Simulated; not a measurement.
All numbers below come from DFT PBE, scalar-relativistic, plane waves, PAW. Settings: cutoff 420 eV, Γ-centred meshes spaced at most about 0.3 Å⁻¹, and about 0.25 Å⁻¹ or finer for metals (2π included), Gaussian smearing. No spin polarisation in the final relaxations.

All energies are static (0 K, no zero-point motion).

Two relaxed structures of SnBiO2:

A.

```yaml
crystal:
  lattice:
    - [3.39707, 0.00000, 0.00000]
    - [-1.69853, 2.94195, 0.00000]
    - [0.00000, 0.00000, 7.13313]
  atoms:
    - { symbol: Sn, position: [0.00000, 0.00000, 0.50000] }
    - { symbol: Bi, position: [0.00000, 0.00000, 0.00000] }
    - { symbol: O, position: [0.66667, 0.33333, 0.20306] }
    - { symbol: O, position: [0.66667, 0.33333, 0.79694] }
```

B.

```yaml
crystal:
  lattice:
    - [3.91614, 0.00000, 0.00000]
    - [0.00000, 3.91614, 0.00000]
    - [0.00000, 0.00000, 5.54490]
  atoms:
    - { symbol: Sn, position: [0.50000, 0.50000, 0.50000] }
    - { symbol: Bi, position: [0.00000, 0.00000, 0.00000] }
    - { symbol: O, position: [0.00000, 0.50000, 0.24297] }
    - { symbol: O, position: [0.50000, 0.00000, 0.75703] }
```

Task: Which is lower in energy, and by how much?

Result: B is lower, by 64 meV/atom. A has Sn and Bi ordered on tungsten carbide sites, space group P-6m2 (No. 187), 17.8 Å³/atom and no gap on its mesh; B has Sn and Bi ordered on zinc blende sites, space group P-4m2 (No. 115), 21.3 Å³/atom and no gap. Counting O atoms around Bi and Sn (those within 1.25 times the shortest such distance or 1.15 times the sum of covalent radii; the shortest distance is added where it is long for a bond), A has Sn 6 from 2.9 Å, Bi 6 and B has Sn 4 from 2.4 Å, Bi 4. The lower one is the more open, so pressure narrows the difference. In A, around Sn lie 6 O at 2.89 Å, 6 Sn at 3.40 Å and 2 Bi at 3.57 Å; Bi is surrounded by 6 O at 2.44 Å, 6 Bi at 3.40 Å and 2 Sn at 3.57 Å; O has 3 Bi at 2.44 Å, 3 Sn at 2.89 Å and 1 O at 2.90 Å. In B, around Sn lie 4 O at 2.42 Å; Bi is surrounded by 4 O at 2.38 Å; around O lie 2 Bi at 2.38 Å and 2 Sn at 2.42 Å. Both come from invented guesses. A third cell relaxed alike, in Pmm2, lies 282 meV/atom below the lower of the two.

These runs have no spin–orbit coupling, which can matter for Bi. In P-6m2, P-4m2 an odd number of electrons in the primitive cell allows no gap without spin; a larger cell or a magnetic state could open one. Cells relaxed within their symmetry can be saddle points.

Timing: 3 of the runs behind this (PBE cell relaxation; inputs of 4 atoms) needed 63 s to 2.2 min of wall time each, on one thread of Intel Xeon 6975P-C (Granite Rapids). Launch command: `dft run input.yaml --threads 1 --pin off --max-ram 2560MiB --backend cpu --events-out ev --progress --plain --runs-dir out`. The hosts were shared with other jobs. The program was a development build.
